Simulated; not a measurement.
The calculation used DFT PBE, scalar-relativistic, plane waves, PAW, and for the lanthanide a 4f-in-core norm-conserving potential. Settings: cutoff 770 eV, Γ-centred meshes spaced at most about 0.3 Å⁻¹, and about 0.25 Å⁻¹ or finer for metals (2π included), Gaussian smearing. No spin polarisation.

Energies over the elements count from the elements' standard structures at the same level, with no fitted energy shifts.

Temperature and zero-point effects are left out. The comparison covers the computed candidates alone. These runs have no spin–orbit coupling, which can matter for Te. The reference form of Te is held partly by dispersion forces, which this level lacks.

A search for Cs₄ErTe gave 5 distinct relaxed structures. Coordination counts Cs or Er atoms around Te (for each partner element, those within 1.25 times its shortest distance or 1.15 times the sum of covalent radii, where it is the nearest in units of that sum or under 1.3). Cells relaxed within their symmetry can be saddle points.

Question: Which structure of Cs₄ErTe came out lowest?

Answer: The one with space group I422 (No. 97), reached from: MnFeSn4 type (I422). It has a = 11.484 Å, c = 6.092 Å, 66.9 Å³/atom, no gap on the mesh. Cs is surrounded by 2 Cs at 4.22 Å, 2 Er at 4.58 Å, 2 Te at 4.58 Å, 4 Cs at 4.77 Å and 1 Cs at 5.20 Å; Er is surrounded by 2 Te at 3.05 Å and 8 Cs at 4.58 Å; Te has 2 Er at 3.05 Å and 8 Cs at 4.58 Å. Its energy over the elements is −0.11 eV/atom. It lies below the elements, which doesn't yet make it stable against other compounds or structures. An observed structure of this formula, if there is one, may be missing.

```
Cs Er Te
1.0
    -5.74202    5.74202    3.04586
     5.74202   -5.74202    3.04586
     5.74202    5.74202   -3.04586
Cs Er Te
4 1 1
Direct
  0.91008 0.41008 0.82016
  0.58992 0.08992 0.17984
  0.08992 0.91008 0.50000
  0.41008 0.58992 0.50000
  0.50000 0.50000 0.00000
  0.00000 0.00000 0.00000
```

Question: How much higher is the R-3m structure with 69.5 Å³/atom and coordination Te 8 (reached from: Mg4SiGe type (R-3m))?

Answer: 124 meV/atom. It has no gap on its mesh.

Question: How much higher is the P4/mmm structure with 75.6 Å³/atom and coordination Te 8 (reached from: random cell)?

Answer: 125 meV/atom. It has no gap on its mesh.

Some candidate types were left out of the draw beforehand, so a known form may be missing.

The lanthanide is trivalent by construction, without f bands, f moments or other valences. The reference runs of the other elements, and any phases without the lanthanide, used 420 eV, which shifts energies against them by under 10 meV/atom. The lanthanide's reference is the lowest of its hcp, dhcp and fcc cells.
